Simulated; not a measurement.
Bi: energy above lowest point and pressure against volume per atom

Results calculated with a development build, not measured. Equation of state of a cubic crystal from periodic Kohn-Sham density functional theory without spin; pressure corrected for the finite basis.

Cell of the first row (space group Pm-3m, No. 221):
```
cell vectors (Å)
   3.2099     0.0000     0.0000
   0.0000     3.2099     0.0000
   0.0000     0.0000     3.2099
atoms (fractions of the cell vectors)
Bi  0.00000  0.00000  0.00000
```

Settings of every row: formula Bi; structure type simple cubic; functional PBE; spin treatment none; k mesh 17x17x17; occupation method fermi-dirac; occupation width 0.061225619 eV; wave cutoff 700 eV; datasets hard PAW; density cutoff ratio 4.

Limits: a cubic model structure, not a phase known at ambient conditions; modest k-mesh, values are not fully converged in k; no spin-orbit coupling with 6p elements; the SCF threshold is loose for a stress in some rows.

```
row  volume per atom (Å³)  energy above lowest point (meV/atom)  pressure (GPa)
  1                33.072                                 20.61           3.314
  2                33.776                                  8.81           2.082
  3                 34.48                                     ?               ?
  4                35.183                                     0           0.003
  5                35.887                                  1.94          -0.871
  6                36.591                                  7.51          -1.651
  7                37.294                                 16.32          -2.347
```

Question: what energy above lowest point and pressure should row 3 give?

Worked fit of energy above lowest point. Take u = (V_r/V)^(2/3) − 1 with V_r = 35.535 Å³ an atom, which is twice the finite (Eulerian) strain; such expansions in the strain, on which the Birch-Murnaghan equation of state is built, carry the rest volume and the bulk modulus. The shown rows have u = 0.04905, 0.03442, 0.00666, -0.00655, -0.01933, -0.0317. Least squares give energy above lowest point = 0.489 − 148.19 × u + 11198.6 × u² + 3787 × u³ meV/atom; a parabola predicts inner rows, each left out in turn, worse (root mean square 0.076 against 0.0011 meV/atom). All shown rows lie on it to the printed digit. Its lowest point lies at u = 0.0066, or V = 35.19 Å³ an atom, and the curvature there gives the bulk modulus at fixed shape and fractions, B = (4/9)(1 + u)² E″(u)/V = 46.2 GPa. The withheld row has u = 0.0203, so the fit gives 0.489 − 148.19 × (0.0203) + 11198.6 × (0.0203)² + 3787 × (0.0203)³ = 2.13 meV/atom.

The calculation gave 2.13 meV/atom. The fit meets it to the printed digit.

Worked fit of pressure. Take u = (V_r/V)^(2/3) − 1 with V_r = 35.535 Å³ an atom, which is twice the finite (Eulerian) strain; such expansions in the strain, on which the Birch-Murnaghan equation of state is built, carry the rest volume and the bulk modulus. The shown rows have u = 0.04905, 0.03442, 0.00666, -0.00655, -0.01933, -0.0317. Least squares give pressure = −0.4463 + 66.198 × u + 203.46 × u² + 203.4 × u³ GPa; a parabola predicts inner rows, each left out in turn, worse (root mean square 0.0042 against 0.0012 GPa). The rows lie off it by 0.000, 0.000, -0.001, 0.000, 0.000, 0.000. The pressure vanishes at u = 0.0066, or V = 35.19 Å³ an atom, and there the bulk modulus at fixed shape and fractions is B = −V dP/dV = (2/3)(1 + u) dP/du = 46.2 GPa. The withheld row has u = 0.0203, so the fit gives −0.4463 + 66.198 × (0.0203) + 203.46 × (0.0203)² + 203.4 × (0.0203)³ = 0.983 GPa.

The calculation gave 0.983 GPa. The fit meets it to the printed digit.
